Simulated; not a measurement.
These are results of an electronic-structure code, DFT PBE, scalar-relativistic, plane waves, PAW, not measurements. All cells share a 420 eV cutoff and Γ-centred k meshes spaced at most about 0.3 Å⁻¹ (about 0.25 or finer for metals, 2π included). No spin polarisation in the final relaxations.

Temperature and zero-point effects are left out.

Compare these two cells of BSb2As3, each relaxed at this level.

1.

```cif
data_structure
_symmetry_space_group_name_H-M 'P6/mmm'
_symmetry_Int_Tables_number 191
_cell_length_a 5.1817
_cell_length_b 5.1817
_cell_length_c 5.5905
_cell_angle_alpha 90.000
_cell_angle_beta 90.000
_cell_angle_gamma 120.000
_cell_volume 129.99
loop_
_atom_site_label
_atom_site_type_symbol
_atom_site_symmetry_multiplicity
_atom_site_Wyckoff_symbol
_atom_site_fract_x
_atom_site_fract_y
_atom_site_fract_z
_atom_site_occupancy
B1 B 1 b 0.00000 0.00000 0.50000 1
Sb1 Sb 2 c 0.33333 0.66667 0.00000 1
As1 As 1 a 0.00000 0.00000 0.00000 1
As2 As 2 d 0.33333 0.66667 0.50000 1
```

2.

```cif
data_structure
_symmetry_space_group_name_H-M 'P6/mmm'
_symmetry_Int_Tables_number 191
_cell_length_a 5.4018
_cell_length_b 5.4018
_cell_length_c 5.5131
_cell_angle_alpha 90.000
_cell_angle_beta 90.000
_cell_angle_gamma 120.000
_cell_volume 139.32
loop_
_atom_site_label
_atom_site_type_symbol
_atom_site_symmetry_multiplicity
_atom_site_Wyckoff_symbol
_atom_site_fract_x
_atom_site_fract_y
_atom_site_fract_z
_atom_site_occupancy
B1 B 1 a 0.00000 0.00000 0.00000 1
Sb1 Sb 2 c 0.66667 0.33333 0.00000 1
As1 As 3 g 0.50000 0.00000 0.50000 1
```

Task: Which would you expect to be lower, and how large is the difference?

Result: Cell 1 is lower, by 141 meV/atom. Cell 1 has space group P6/mmm (No. 191), 21.7 Å³/atom and no gap on its mesh; cell 2 has space group P6/mmm (No. 191), 23.2 Å³/atom and no gap. The shortest distance is 2.80 Å (B–As and Sb–As) in cell 1 and 2.70 Å (As–As) in cell 2. Cell 1 holds Sb–Sb nets (shortest 2.99 Å); in cell 2 the shortest Sb–Sb distance is 3.12 Å, near bonding range too. The denser one is the lower, and pressure would at first widen the difference. Even the lower one lies +0.85 eV/atom against the reference forms of the elements (uncorrected), so neither is stable at this level. In cell 1, around B lie 2 As at 2.80 Å and 6 As at 2.99 Å; Sb has 2 As at 2.80 Å, 3 As at 2.99 Å and 3 Sb at 2.99 Å; As on a site of symmetry 6/mmm is surrounded by 2 B at 2.80 Å and 6 Sb at 2.99 Å; 1 more site not described. In cell 2, B has 6 Sb at 3.12 Å; Sb has 3 B at 3.12 Å, 3 Sb at 3.12 Å and 6 As at 3.17 Å; As has 4 As at 2.70 Å and 4 Sb at 3.17 Å. Both come from invented guesses. A third cell relaxed alike, in P6/mmm, lies 0.32 eV/atom below the lower of the two.

These runs have no spin–orbit coupling, which can matter for Sb. Cells relaxed within their symmetry can be saddle points.

Run times: 3 of the runs behind this (PBE cell relaxation; inputs of 6 to 12 atoms) needed 2.7 to 7.9 min of wall time each, on one thread of Intel Xeon at 2.7 GHz. Launch command: `dft run input.yaml --threads 1 --pin off --max-ram 2560MiB --backend cpu --events-out ev --progress --plain --runs-dir out`. The hosts were shared with other jobs. The program was a development build.
